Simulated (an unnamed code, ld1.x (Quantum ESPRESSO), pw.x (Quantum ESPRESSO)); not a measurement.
# Hf (diamond): variants of one TM potential in the solid

- Element: hafnium
- Generator: ld1.x (Quantum ESPRESSO) 7.5
- Type: norm-conserving Troullier–Martins (Kleinman–Bylander form)
- Functional: PBEsol
- Relativity: scalar-relativistic
- Frozen core: [Xe] 4f14
- Valence charge: 4
- Reference configuration: 5d3 6s1 6p0
- Partial waves: 6s (bound): rc 3.05 bohr; 6p (bound, empty): rc 3.15 bohr; 5d (bound): rc 2.25 bohr; 5f channel at 0.05 Ry: rc 2.70 bohr
- Local potential: all-electron potential smoothed inside 3.00 bohr (lloc = -1)
- Core correction: none

Crystal test: diamond Hf in pw.x 7.5, no spin, 8³ k-points, Fermi–Dirac smearing 0.01 Ry, cutoffs set for each file from its atomic test. The reference is all-electron LAPW (unnamed code) with the same functional, mesh and smearing; V0 and B0 come from Birch–Murnaghan fits to the pressures at five volumes. Errors are pseudo minus all-electron; Δ is the rms difference of the E(V) curves that follow from these fits, minima aligned, over ±6 % about the mean V0. Mesh and smearing are coarse, so the numbers serve the comparison and aren't converged zero-temperature values; the lattice is a test structure that the element need not adopt.

All-electron: a0 = 6.385 Å (V0 = 32.54 Å³/atom), B0 = 29.5 GPa.

Base: The largest radius (3.15 bohr) exceeds half the bond length (2.61 bohr), so the spheres overlap, which is one possible source of error among others. This is a poor potential for the solid. The logarithmic derivative shows an extra or strongly shifted pseudo pole above the reference energy (s near 1.37 Ry).

1 further variants are left out: they gave no file fit for a test, a broken result, the same result as the base, or pressures whose basis-set error rivals the error shown.

```csv
change,cutoffs (Ry),pw.x,a0 (Å),a0 error (%),B0 error (%),Δ (meV/atom),mean pressure error (GPa)
base,40/160,converged,6.374,-0.17,-14.1,1.3,-0.16
wave 5d (bound): rc 2.25 bohr becomes 5d (bound): rc 3.46 bohr,35/140,converged,6.408,+0.35,-16.0,2.0,+0.23
wave 6p (bound): rc 3.15 bohr becomes 6p (bound): rc 3.78 bohr,40/160,converged,6.369,-0.25,-14.2,1.8,-0.22
wave 6s (bound): rc 3.05 bohr becomes 6s (bound): rc 3.36 bohr,40/160,converged,6.380,-0.08,-14.4,0.9,-0.09
```

(1) Give the row for: local potential all-electron potential smoothed inside 2.80 bohr (lloc = -1).

Results:

(1) pw.x: failed: no self-consistency to 1e-9 Ry within 70 iterations.

Timing: 5 of the runs behind this needed 3.2 to 3.3 s of wall time each (median 3.3 s), on one thread of Arm Neoverse V2. The hosts were shared with other jobs, which can slow a run.
